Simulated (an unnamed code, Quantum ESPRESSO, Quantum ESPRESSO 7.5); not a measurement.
# Charging H-SiC-F chair, 1 layer

How does the Fermi level of H-SiC-F chair, 1 layer move as charge is added against a counter-electrode?

Method: plane-wave DFT, PBE, GBRV ultrasoft pseudopotentials (geometry by the unnamed code with PAW datasets; geometry under PBE), in Quantum ESPRESSO 7.5.

### Step 1. The starting structure

The cell holds 4 atoms: 1 F, 1 C, 1 Si and 1 H. Cell: a = 3.086 Å, b = 3.086 Å, c = 19.373 Å, α = 90.0°, β = 90.0°, γ = 120.0°. Vacuum lies along c.

Coordinates:

```cif
data_structure
_symmetry_space_group_name_H-M 'P 1'
_symmetry_Int_Tables_number 1
_cell_length_a 3.0855
_cell_length_b 3.0855
_cell_length_c 19.3733
_cell_angle_alpha 90.000
_cell_angle_beta 90.000
_cell_angle_gamma 120.000
_cell_volume 159.73
loop_
_atom_site_label
_atom_site_type_symbol
_atom_site_fract_x
_atom_site_fract_y
_atom_site_fract_z
_atom_site_occupancy
F1 F 0.66667 0.33333 0.41294 1
C2 C 0.66667 0.33333 0.48159 1
Si3 Si 0.33333 0.66667 0.51376 1
H4 H 0.33333 0.66667 0.58706 1
```

This sheet is a model structure: its symmetry is held, and its stability is not tested here.

### Step 2. Geometry from the unnamed code

A relaxation in the unnamed code fixes the structure of this slab for the runs on it.

The input, input.yaml:

```yaml
crystal:
  lattice:
    - [3.0855, 0.0, 0.0]
    - [-1.54275, 2.6721213834, 0.0]
    - [0.0, 0.0, 19.3733333333]
  atoms:
    - { symbol: F, position: [0.6666666667, 0.3333333333, 0.4129387474] }
    - { symbol: C, position: [0.6666666667, 0.3333333333, 0.4815898142] }
    - { symbol: Si, position: [0.3333333333, 0.6666666667, 0.5137646249] }
    - { symbol: H, position: [0.3333333333, 0.6666666667, 0.5870612526] }
kpoints:
  mp_grid: { grid: [12, 12, 1] }
hamiltonian:
  xc: pbe
scf:
  occupations: { method: fermi_dirac, width: 0.05 }
  convergence: { dr2_threshold: 1.0e-08 }
efield:
  axis: 3
  dipole_correction: true
  ramp_position: 0.97
  ramp_width: 0.04
relax:
  f_tol: 0.01
  cell: { fix: [c, alpha, beta] }
output:
  write_potential: true
  write_density: true
  volumetric_format: npy
```

On the command line:

```bash
$ dft run input.yaml --threads 2 --pin off --max-ram 4096MiB --backend cpu --events-out ev --progress --plain --runs-dir out
```

Numbers of over 12 decimals in the logs are rounded to 6 here.

The program printed:

```text
Warning: relax.cell: scf.convergence.dr2_threshold = 1e-8 eV is looser than the 4e-10 eV advised for a relaxation that steers and ends on the stress (1e-10 eV for each atom of the cell: 4). What an SCF threshold leaves in a stress goes as its square root, and in the free energy as the threshold itself, and one threshold admits the most on a small cell: [figures from the program's tests cut] Set scf.convergence.dr2_threshold to 4e-10 eV or tighter. The threshold is an SCF's pass mark: one that does not reach it within its budget of iterations ends unconverged, or closes short of it on a stop that the run arms, and scf.convergence.dr2_threshold's page says what that costs each kind of run
Engine: dft, aarch64-unknown-linux-gnu
Pseudopotentials: kind: paw
Pseudopotential: F, paw, valence charge 7, recommended cutoff 420 eV (normal), F.paw
Pseudopotential: C, paw, valence charge 4, recommended cutoff 420 eV (normal), C.paw
Pseudopotential: Si, paw, valence charge 4, recommended cutoff 420 eV (normal), Si.paw
Pseudopotential: H, paw, valence charge 1, recommended cutoff 420 eV (normal), H.paw
Functional definition: PBE
  parameter kappa = 0.804
  parameter beta = 0.066725
  exchange = pbe_x(kappa = kappa, mu = beta*pi^2/3)
  correlation = pbe_c(beta = beta)
Crystal: 4 atoms, lattice volume = 159.730 Å³
Basis set: ecut = 420 eV, 3125 PW (Γ), exchange–correlation on 48×48×270 points (8 copies of the dense FFT grid, shifted against one another)
Bands: 12, of which v1, the nominal top of the filled ones, is band 8 counted from 1 (7 counted from 0)
Symmetry: 6 space group operations
Space group: P3m1 (ITA 156), of the structure as read, at distance tolerance 5.4e-5 Å
k-points: 19 of 144 (time reversal used)
Non-local potential: F, projectors of the file, l = 0: 2, l = 1: 2, l = 2: 1
Non-local potential: C, projectors of the file, l = 0: 2, l = 1: 2, l = 2: 1
Non-local potential: Si, projectors of the file, l = 0: 2, l = 1: 2, l = 2: 2
Non-local potential: H, projectors of the file, l = 0: 2, l = 1: 1
PAW form: soft (Blöchl's): semilocal exchange-correlation on the pseudo side does not see the compensation charge
PAW one-centre angular grid: F, 110 points (default); XC on 64 Gauss nodes
PAW one-centre angular grid: C, 110 points (default); XC on 64 Gauss nodes
PAW one-centre angular grid: Si, 110 points (default); XC on 64 Gauss nodes
PAW one-centre angular grid: H, 110 points (default); XC on 64 Gauss nodes
Initial density: superposition of atomic densities (neutral atoms: chi_scale 0, normalization atom), corrected by the library's trained network
Initial wavefunctions: pseudopotential atomic-orbital guess
Functional: x = pbe(κ = 0.804, μ = 0.219515), c = pbe(β = 0.066725)
SCF iter   1: F=—  HF=-1709.511447 eV  |F-HF|=—  |Δ(HF+E_count)|=         —  Δρ=5.75e-3  dr2=1.03e-1  ethr=1.77e-3  p=0.053 e·Å  D=5.97e-2 V/Å  ΔV_dip=-1.16 eV  dr2_dipole=1.22e-2  V_vac-E_F(+/−)=3.41/4.56 eV  ⟨swp⟩=8.3  Hψ=1850  notcnv=0
efield: sawtooth ramp at fractional position 0.9700 (set: `efield.ramp_position`, or a place that a band, a saddle search or an elastic batch's reference lends), width 0.0400; the density the first Hamiltonian is built on has a dipole p = 0.053 e·Å; the dipole correction subtracts the counter field D = 5.97e-2 V/Å, which shifts the + side's vacuum level by -1.16 eV against the − side's; the planar-averaged density in the ramp window peaks in size at 2.2e-5 e/Å³
preconditioner: auto → none  [insulator: Δε(μ)=2.570 eV  Ē_g=12.084 eV  σ=0.050 eV  W_gap=1.00  n_scr=10 (ndim 8)  ℏωp=11.0 eV  f_vac=0.694  D(μ)=0.00/eV (n_scr^D=0)  ε∞_Penn≈1.8]
SCF iter   2: F=—  HF=-1709.517273 eV  |F-HF|=—  |Δ(HF+E_count)|=   5.83e-3  Δρ=7.87e-3  dr2=1.47e-1  ethr=6.43e-4  p=0.126 e·Å  D=1.43e-1 V/Å  ΔV_dip=-2.77 eV  dr2_dipole=2.17e-2  V_vac-E_F(+/−)=2.82/5.58 eV  ⟨swp⟩=3.5  Hψ=692  notcnv=0
SCF iter   3: F=—  HF=-1709.484898 eV  |F-HF|=—  |Δ(HF+E_count)|=   3.24e-2  Δρ=1.83e-3  dr2=2.59e-3  ethr=6.43e-4  p=0.086 e·Å  D=9.75e-2 V/Å  ΔV_dip=-1.89 eV  dr2_dipole=1.20e-6  V_vac-E_F(+/−)=3.31/5.20 eV  ⟨swp⟩=2.9  Hψ=502  notcnv=0
SCF iter   4: F=—  HF=-1709.485160 eV  |F-HF|=—  |Δ(HF+E_count)|=   2.63e-4  Δρ=6.40e-4  dr2=4.77e-4  ethr=1.62e-5  p=0.089 e·Å  D=1.01e-1 V/Å  ΔV_dip=-1.95 eV  dr2_dipole=1.59e-5  V_vac-E_F(+/−)=3.34/5.29 eV  ⟨swp⟩=2.4  Hψ=500  notcnv=0
SCF iter   5: F=—  HF=-1709.485325 eV  |F-HF|=—  |Δ(HF+E_count)|=   1.65e-4  Δρ=1.11e-4  dr2=1.30e-5  ethr=2.98e-6  p=0.088 e·Å  D=9.99e-2 V/Å  ΔV_dip=-1.94 eV  dr2_dipole=4.02e-7  V_vac-E_F(+/−)=3.39/5.33 eV  ⟨swp⟩=2.8  Hψ=413  notcnv=0
SCF iter   6: F=—  HF=-1709.485271 eV  |F-HF|=—  |Δ(HF+E_count)|=   5.43e-5  Δρ=3.52e-5  dr2=9.55e-7  ethr=8.09e-8  p=0.088 e·Å  D=9.97e-2 V/Å  ΔV_dip=-1.93 eV  dr2_dipole=4.72e-12  V_vac-E_F(+/−)=3.40/5.33 eV  ⟨swp⟩=2.2  Hψ=395  notcnv=0
SCF iter   7: F=—  HF=-1709.485297 eV  |F-HF|=—  |Δ(HF+E_count)|=   2.60e-5  Δρ=6.40e-6  dr2=4.01e-8  ethr=5.97e-9  p=0.088 e·Å  D=9.96e-2 V/Å  ΔV_dip=-1.93 eV  dr2_dipole=2.93e-9  V_vac-E_F(+/−)=3.40/5.33 eV  ⟨swp⟩=2.0  Hψ=406  notcnv=0
SCF iter   8: F=-1709.485297 eV  HF=-1709.485297 eV  |F-HF|=4.70e-9  |Δ(HF+E_count)|=   1.08e-7  Δρ=1.69e-6  dr2=2.44e-9  ethr=6.25e-11  p=0.088 e·Å  D=9.96e-2 V/Å  ΔV_dip=-1.93 eV  dr2_dipole=3.66e-11  V_vac-E_F(+/−)=3.40/5.33 eV  ⟨swp⟩=10.1  Hψ=1563  notcnv=0
SCF 1 converged in 8 iterations: F = -1709.485297 eV  dr2 = 2.44e-9
  greatest PAW one-centre occupation: 0.933 electrons in one spin orbital (limit 2), on the F atom at site 0 (counted from 0), in its partial waves of l = 0
relax step   1: F+E_penalty+E_count = -1709.48529682 eV  Δ(F+E_penalty+E_count) = +0.000e0 eV  max|allowed force component| = 3.685e0 eV/Å  Δτ_max = 0.0000 Å  P = +3.807 GPa  Ω = 159.730 Å³  fix = [c, alpha, beta]  reactions: c +7.591 GPa  (8 SCF iters, accepted)
Crystal: 4 atoms, lattice volume = 163.020 Å³
Basis set: ecut = 420 eV, 3173 PW (Γ), exchange–correlation on 48×48×270 points (8 copies of the dense FFT grid, shifted against one another)
Initial density: handed on by an earlier stage of this run
Initial wavefunctions: those handed on with the density
iter 1 solved again at ethr=3.67e-4 eV; its pass at ethr=3.10e-3 eV (dr2=5.87e-2 eV) is discarded
SCF iter   1: F=—  HF=-1709.695967 eV  |F-HF|=—  |Δ(HF+E_count)|=         —  Δρ=9.93e-3  dr2=5.90e-2  ethr=3.67e-4  p=0.090 e·Å  D=9.96e-2 V/Å  ΔV_dip=-1.93 eV  dr2_dipole=1.51e-3  V_vac-E_F(+/−)=3.39/5.32 eV  ⟨swp⟩=1.0  Hψ=1921  notcnv=0
[...]
relax step   8: F+E_penalty+E_count = -1709.73927226 eV  Δ(F+E_penalty+E_count) = +2.427e-4 eV  max|allowed force component| = 2.782e-3 eV/Å  Δτ_max = 0.0006 Å  P = +0.008 GPa  Ω = 167.384 Å³  energy of the carried Pulay correction = -4.736e-4 eV  fix = [c, alpha, beta]  reactions: c +0.003 GPa  (6 SCF iters, accepted)
iter 1 solved again at ethr=8.54e-7 eV; its pass at ethr=3.10e-3 eV (dr2=1.37e-4 eV) is discarded
SCF iter   1: F=—  HF=-1709.739494 eV  |F-HF|=—  |Δ(HF+E_count)|=         —  Δρ=3.53e-5  dr2=1.10e-7  ethr=8.54e-7  p=0.113 e·Å  D=1.22e-1 V/Å  ΔV_dip=-2.36 eV  dr2_dipole=1.45e-10  V_vac-E_F(+/−)=3.84/6.20 eV  ⟨swp⟩=3.6  Hψ=2517  notcnv=0
efield: sawtooth ramp at fractional position 0.9700 (set: `efield.ramp_position`, or a place that a band, a saddle search or an elastic batch's reference lends), width 0.0400; the density the first Hamiltonian is built on has a dipole p = 0.113 e·Å; the dipole correction subtracts the counter field D = 1.22e-1 V/Å, which shifts the + side's vacuum level by -2.36 eV against the − side's; the planar-averaged density in the ramp window peaks in size at 7.0e-6 e/Å³
eigensolver tolerance schedule: the retry pair's looser diagonalisation over-reported the residual by 1241.46 of it (diagonalisation noise at 0.52 of the residual, at the tolerance the schedule requests for it); recorded, not acted on — ethr = c·dr2/N_el stays at c = 1.0e-1
preconditioner: auto → none  [insulator: Δε(μ)=2.692 eV  Ē_g=11.227 eV  σ=0.050 eV  W_gap=1.00  n_scr=10 (ndim 8)  ℏωp=10.7 eV  f_vac=0.693  D(μ)=0.00/eV (n_scr^D=0)  ε∞_Penn≈1.9]
SCF iter   2: F=—  HF=-1709.739656 eV  |F-HF|=—  |Δ(HF+E_count)|=   1.62e-4  Δρ=1.71e-5  dr2=3.26e-8  ethr=6.87e-10  p=0.113 e·Å  D=1.22e-1 V/Å  ΔV_dip=-2.36 eV  dr2_dipole=1.21e-10  V_vac-E_F(+/−)=3.84/6.20 eV  ⟨swp⟩=3.4  Hψ=516  notcnv=0
SCF iter   3: F=—  HF=-1709.739731 eV  |F-HF|=—  |Δ(HF+E_count)|=   7.48e-5  Δρ=7.54e-6  dr2=2.04e-8  ethr=6.25e-11  p=0.113 e·Å  D=1.22e-1 V/Å  ΔV_dip=-2.36 eV  dr2_dipole=1.99e-9  V_vac-E_F(+/−)=3.84/6.20 eV  ⟨swp⟩=15.9  Hψ=2085  notcnv=0
iter 4 met the thresholds in force, and the SCF goes on: an eigenvalue changes by 29.99 meV, over its tolerance of 3.16 meV (output.eigenvalues, Limitations)
SCF iter   4: F=-1709.739760 eV  HF=-1709.739755 eV  |F-HF|=4.20e-6  |Δ(HF+E_count)|=   2.47e-5  Δρ=2.22e-6  dr2=9.99e-9  ethr=6.25e-11  p=0.113 e·Å  D=1.22e-1 V/Å  ΔV_dip=-2.36 eV  dr2_dipole=2.30e-9  V_vac-E_F(+/−)=3.84/6.20 eV  ⟨swp⟩=10.2  Hψ=1916  notcnv=0
iter 5 met the thresholds in force, and the SCF goes on: an eigenvalue changes by 10.15 meV, over its tolerance of 3.16 meV (output.eigenvalues, Limitations)
SCF iter   5: F=-1709.739760 eV  HF=-1709.739758 eV  |F-HF|=1.19e-6  |Δ(HF+E_count)|=   3.02e-6  Δρ=7.86e-7  dr2=3.89e-10  ethr=6.25e-11  p=0.113 e·Å  D=1.22e-1 V/Å  ΔV_dip=-2.36 eV  dr2_dipole=6.66e-11  V_vac-E_F(+/−)=3.84/6.20 eV  ⟨swp⟩=9.5  Hψ=1701  notcnv=0
Mixer restart at iter 5: flushing history
SCF iter   6: F=-1709.739760 eV  HF=-1709.739760 eV  |F-HF|=3.89e-9  |Δ(HF+E_count)|=   1.19e-6  Δρ=1.18e-6  dr2=3.51e-9  ethr=2.43e-12  p=0.113 e·Å  D=1.22e-1 V/Å  ΔV_dip=-2.36 eV  dr2_dipole=5.77e-10  V_vac-E_F(+/−)=3.84/6.20 eV  ⟨swp⟩=8.4  Hψ=1728  notcnv=0
SCF 9 converged in 6 iterations: F = -1709.739760 eV  dr2 = 3.51e-9
relax step   9: F+E_penalty+E_count = -1709.73975968 eV  Δ(F+E_penalty+E_count) = -4.874e-4 eV  max|allowed force component| = 2.641e-3 eV/Å  Δτ_max = 0.0000 Å  P = +0.010 GPa  Ω = 167.384 Å³  fix = [c, alpha, beta]  reactions: c +0.003 GPa  stress off target by 1.43e-2 GPa on what of the cell is left free  SCF on the basis re-selected at this cell (its energy is not comparable with the rows above)  (6 SCF iters)
basis re-selected at this cell: Δ(F+E_penalty+E_count) = -4.874e-4 eV, ΔP = +0.002 GPa vs the last step (what re-selecting the basis moved, of the pressure what is left beyond the Pulay correction that the steps carried, after the strain that the cell walked since its last selection, with what the two solves' SCF thresholds leave and, on support functions, any second-order correction that the steps lacked; it is no m [...]
WARN: The output density's exchange-correlation potential varies sharply where the density is thin. Do not read a vacuum level from v_tot or v_xc, or from such a field of the output density. On a cell that repeats whose density bears no net charge and no dipole along the vacuum's axis use v_es (v_loc + v_h of the components); under efield.dipole_correction with no amplitude use v_es + v_field, which holds any externa [...]
SCF converged after 6 iterations
an eigenvalue changed by more than its tolerance at an iteration that met the thresholds in force, so the SCF went on 2 times, its first undamped step at iteration 5: the last check found none over its tolerance
Free energy (F): -1709.739760 eV
Harris-Foulkes:  -1709.739760 eV  (|F-HF|=3.89e-9)
Internal energy: -1709.739760 eV  (E = F + TS)
E sigma→0 (E₀):  -1709.739760 eV
Fermi energy:    -2.325876 eV
Dipole field:    D = 0.122018 V/Å  (p = 0.112869 e·Å, saw-weighted, corrected)
Work function:   Φ+ = 3.8360 eV   Φ− = 6.1999 eV
Levels:          The Fermi level and band energies are counted from a zero that moves with the ramp; work functions are not
--- Per-component energies (eV) ---
  E_band       = -182.731361
  E_kinetic    = 349.703616
  E_local      = -6339.035658  (includes V_loc(G=0)·N_el)
  E_nonlocal   = 127.148504
  E_hartree    = 2986.498271
  E_xc         = -191.459836
  E_vxc        = -219.390575  (∫ρ·V_xc dr)
  E_paw        = -812.506896  (= ΣΔE_a)
  E_vpaw       = -75.118141  (= ΣTr[D̂ρ^β])
  E_aug_tail   = 0.000800  (compensation charges beyond the density's cutoff)
  E_efield     = 0.006886  (sawtooth field / dipole correction)
  E_vefield    = 0.965815  (∫n·V_field dr)
  E_ewald      = 2169.904553
  E_smearing   = -0.000000  (= −TS)
  E_closure    = 0.000000  (closes the sum)
  Σ components = -1709.739760   (vs F -1709.739760, Δ=0.00e0)
--- Forces (eV/Å), atoms counted from 1 ---
  atom   1  F     -0.00000000    -0.00000000     0.00042790
  atom   2  C     -0.00000000     0.00000000    -0.00044229
  atom   3  Si     0.00000000    -0.00000000    -0.00262503
  atom   4  H      0.00000000    -0.00000000     0.00264195
  max |Σ_I F_I| component: 2.54e-6 eV/Å
--- Stress (GPa, compression-positive) ---
        0.014324       0.000000       0.000000
       -0.000000       0.014324      -0.000000
        0.000000      -0.000000       0.002537
  P = ⅓ Tr σ = 0.0104 GPa (0.104 kbar)
--- Band table (eV; the first three rows and the last of 19) ---
  k-point 0: bands = [... 4 lower, -7.9783, -7.8574, -3.6952, -3.6952, -1.0033, 0.8651, 2.2112, 3.3027]
  k-point 1: bands = [... 4 lower, -8.0159, -7.7743, -4.1194, -3.8081, -0.7446, 1.0223, 2.3544, 2.9852]
  k-point 2: bands = [... 4 lower, -8.1167, -7.7113, -4.9599, -4.0785, -0.2857, 1.2918, 2.4002, 2.8771]
  k-point 18: bands = [... 4 lower, -9.5910, -8.2091, -6.5333, -5.5765, 1.2981, 1.3195, 4.1100, 5.1356]
--- Relaxed structure (7 steps of the walk, 7 accepted, 2 SCFs on fresh bases) ---
  F+E_penalty+E_count = -1709.73975968 eV   max|allowed force component| = 2.641e-3 eV/Å   (the final SCF, on the basis selected at the relaxed cell)
  cell:  # Å, volume = 167.3840 Å³
    - [3.158563, 0.0, 0]
    - [-1.579281, 2.735396, 0]
    - [0, 0, 19.3733333333]
  atoms:
    - { symbol: F, position: [0.666667, 0.333333, 0.409064] }
    - { symbol: C, position: [0.666667, 0.333333, 0.482764] }
    - { symbol: Si, position: [0.333333, 0.666667, 0.513075] }
    - { symbol: H, position: [0.333333, 0.666667, 0.590451] }
```

Run time: 17 s. Hardware: 2 threads of Arm Neoverse V2, shared host; peak memory 0.38 GiB; 33 s of CPU time.

The steps of the relaxation:

| step | energy less that of the first step (eV) | largest force component (eV/Å) | pressure (GPa) | volume (Å³) |
| --- | --- | --- | --- | --- |
| 1 | 0.0000 | 3.6851 | 3.81 | 159.73 |
| 2 | -0.1954 | 1.4919 | 1.45 | 163.02 |
| 3 | -0.2414 | 0.4517 | 0.15 | 167.41 |
| 4 | -0.2449 | 0.1113 | -0.06 | 167.07 |
| 5 | -0.2452 | 0.0244 | -0.03 | 166.98 |
| 6 | -0.2454 | 0.0013 | 0.00 | 166.85 |
| 7* | -0.2542 | 0.0013 | 0.09 | 166.85 |
| 8 | -0.2540 | 0.0028 | 0.01 | 167.38 |
| 9* | -0.2545 | 0.0026 | 0.01 | 167.38 |

Relaxation steps marked * repeat the geometry before them on a plane-wave basis chosen anew for their cell, so energy and pressure can jump there.

Forces are held to the 6 operations that the run works with; a distortion that breaks them can't arise in this run.

| cell as run | before | after | change |
| --- | --- | --- | --- |
| a (Å) | 3.086 | 3.159 | +2.4 % |
| b (Å) | 3.086 | 3.159 | +2.4 % |

The atoms that moved most (Å, along periodic axes as changes of fractional coordinates times the final cell, across vacuum about the mean position):

| atom | dx | dy | dz | length |
| --- | --- | --- | --- | --- |
| F1 | 0.000 | 0.000 | -0.075 | 0.075 |
| H4 | 0.000 | 0.000 | 0.066 | 0.066 |
| C2 | 0.000 | 0.000 | 0.023 | 0.023 |
| Si3 | 0.000 | 0.000 | -0.013 | 0.013 |

Final coordinates:

```xyz
4
Lattice="3.1586 0.0000 0.0000 -1.5793 2.7354 0.0000 0.0000 0.0000 19.3733" Properties=species:S:1:pos:R:3
F     1.5793    0.9118    7.9249
C     1.5793    0.9118    9.3528
Si    0.0000    1.8236    9.9400
H     0.0000    1.8236   11.4390
```

Read from the output:

| Property | Result |
| --- | --- |
| free energy | -1709.7398 eV |
| Fermi energy | -2.326 eV |
| gap by band count | 2.692 eV |
| symmetry operations | 6 |
| dipole along the normal | 0.1129 e·Å |
| vacuum level at the upper face over a Fermi level inside the gap | 3.836 eV |
| vacuum level at the lower face over a Fermi level inside the gap | 6.200 eV |

[end of part 1 of 4]

[Logs are printed without paths, hosts, clocks, repeated set-up lines and the standing remarks that a program may print on its own settings, such as how far it seeks lower states.]

[Hosts, paths, dates, database ids (printed as entryN), source tags and the programs' standing remarks are cut or masked in the printed files.]

[Maps of the electrostatic potential energy from the unnamed code leave out the sawtooth potential of an applied field or a dipole correction, so their vacuum need not be flat; planar profiles and work functions include it.]
